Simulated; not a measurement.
# Zn started at a second open point in rocksalt LiCl, 65 atoms, charge 0

All numbers come from an electronic-structure code (PAW, plane waves, no spin–orbit coupling) at the single k point (¼, ¼, ¼) without its symmetry partners. The atoms were relaxed with PBEsol in a fixed cell; other functionals are single points on those atoms unless said otherwise. The valence top and gap of the host come from its small cell on a dense mesh, with the band extrema sought between the mesh points, lined up by the mean potential, PBEsol gap 6.34 eV, r²SCAN gap 7.46 eV.

Relaxed structure:

```cif
data_structure
_symmetry_space_group_name_H-M 'P 1'
_symmetry_Int_Tables_number 1
_cell_length_a 10.1327
_cell_length_b 10.1327
_cell_length_c 10.1327
_cell_angle_alpha 90.000
_cell_angle_beta 90.000
_cell_angle_gamma 90.000
_cell_volume 1040.34
loop_
_atom_site_label
_atom_site_type_symbol
_atom_site_fract_x
_atom_site_fract_y
_atom_site_fract_z
_atom_site_occupancy
Cl1 Cl 0.25301 0.00026 0.99616 1
Cl2 Cl 0.25270 0.00319 0.50670 1
Cl3 Cl 0.25253 0.50098 0.98227 1
Cl4 Cl 0.24893 0.49719 0.53911 1
Cl5 Cl 0.75445 0.00283 0.00119 1
Cl6 Cl 0.75226 0.00061 0.50435 1
Cl7 Cl 0.75159 0.50142 0.99618 1
Cl8 Cl 0.75474 0.50109 0.50667 1
Cl9 Cl 0.01036 0.25878 0.01013 1
Cl10 Cl 0.00178 0.25027 0.50370 1
Cl11 Cl 0.00182 0.75228 0.00159 1
Cl12 Cl 0.00413 0.75095 0.50223 1
Cl13 Cl 0.50393 0.25027 0.00154 1
Cl14 Cl 0.50261 0.25247 0.50236 1
Cl15 Cl 0.50246 0.75095 0.00389 1
Cl16 Cl 0.50002 0.74843 0.49978 1
Cl17 Cl 0.99639 0.00026 0.25277 1
Cl18 Cl 0.00142 0.00283 0.75421 1
Cl19 Cl 0.98252 0.50097 0.25229 1
Cl20 Cl 0.99641 0.50142 0.75134 1
Cl21 Cl 0.50693 0.00318 0.25247 1
Cl22 Cl 0.50458 0.00061 0.75202 1
Cl23 Cl 0.53936 0.49717 0.24869 1
Cl24 Cl 0.50691 0.50109 0.75450 1
Cl25 Cl 0.25276 0.23138 0.25252 1
Cl26 Cl 0.25301 0.24478 0.75130 1
Cl27 Cl 0.24878 0.78839 0.24855 1
Cl28 Cl 0.25270 0.75526 0.75442 1
Cl29 Cl 0.75153 0.24479 0.25277 1
Cl30 Cl 0.75450 0.24980 0.75427 1
Cl31 Cl 0.75466 0.75527 0.25246 1
Cl32 Cl 0.75222 0.75297 0.75199 1
Li1 Li 0.00353 0.00006 0.00328 1
Li2 Li 0.00293 0.99931 0.50457 1
Li3 Li 0.98304 0.51586 0.98279 1
Li4 Li 0.00509 0.50137 0.50399 1
Li5 Li 0.50480 0.99933 0.00270 1
Li6 Li 0.50211 0.00092 0.50188 1
Li7 Li 0.50423 0.50138 0.00485 1
Li8 Li 0.50555 0.49996 0.50531 1
Li9 Li 0.26770 0.23182 0.98264 1
Li10 Li 0.25309 0.25350 0.50401 1
Li11 Li 0.25300 0.75299 0.00486 1
Li12 Li 0.25169 0.75391 0.50532 1
Li13 Li 0.75170 0.25190 0.00326 1
Li14 Li 0.75081 0.25139 0.50466 1
Li15 Li 0.75080 0.75329 0.00277 1
Li16 Li 0.75272 0.75049 0.50182 1
Li17 Li 0.25417 0.00868 0.25398 1
Li18 Li 0.25334 0.99904 0.75062 1
Li19 Li 0.15234 0.40075 0.15210 1
Li20 Li 0.25378 0.50170 0.75950 1
Li21 Li 0.75084 0.99907 0.25310 1
Li22 Li 0.75241 0.00077 0.75218 1
Li23 Li 0.75975 0.50179 0.25356 1
Li24 Li 0.75073 0.50164 0.75050 1
Li25 Li 0.98286 0.23181 0.26747 1
Li26 Li 0.00348 0.25191 0.75145 1
Li27 Li 0.00511 0.75299 0.25279 1
Li28 Li 0.00303 0.75331 0.75057 1
Li29 Li 0.50422 0.25348 0.25284 1
Li30 Li 0.50488 0.25139 0.75056 1
Li31 Li 0.50557 0.75389 0.25146 1
Li32 Li 0.50206 0.75049 0.75250 1
Zn1 Zn 0.28531 0.53417 0.28504 1
```

Chemical potentials μ are those of reference phases of the elements at zero temperature by the same functional (the usual solids, diamond for C, grey Sn, and the molecules H2, N2, O2, F2, Cl2, Br2 and S8).

```csv
functional,E(defect) − E(host) − Σ nμ + q·E_VBM (eV),monopole (eV),alignment (eV),formation energy at E_F = VBM (eV),moment (μB),"wall time, shared host"
PBEsol,4.11,0.00,0.00,4.11,0 (no spin),110 s on 8 threads of Platinum 8259CL (relaxation)
r²SCAN,4.65,0.00,0.00,4.65,0 (no spin),30 s on 8 threads of Platinum 8259CL
```

r²SCAN one-electron levels near the gap (the ten most localised at most), from the host's valence top:

```csv
level (eV),spin,filling,atoms sharing it,element of the atom with most weight
-0.22,both,2.00,24.8,spread
-0.21,both,2.00,28.9,spread
-0.15,both,2.00,25.5,spread
-0.15,both,2.00,25.8,spread
-0.02,both,2.00,28.6,spread
-0.02,both,2.00,28.6,spread
0.00,both,2.00,29.4,spread
0.09,both,2.00,29.3,spread
4.08,both,2.00,3.4,Zn
7.31,both,0.00,10.1,Zn
```

All elements are taken at their own reference at once; growth conditions shift these energies, within the limits that competing phases set.

One k point and a cell of this size can leave errors of several tenths of an eV in such numbers.

Hardware for the timed runs behind this: 7 to 8 threads of Intel Xeon Platinum 8259CL (where recorded). Some machines were shared with other jobs. The program was a development build.
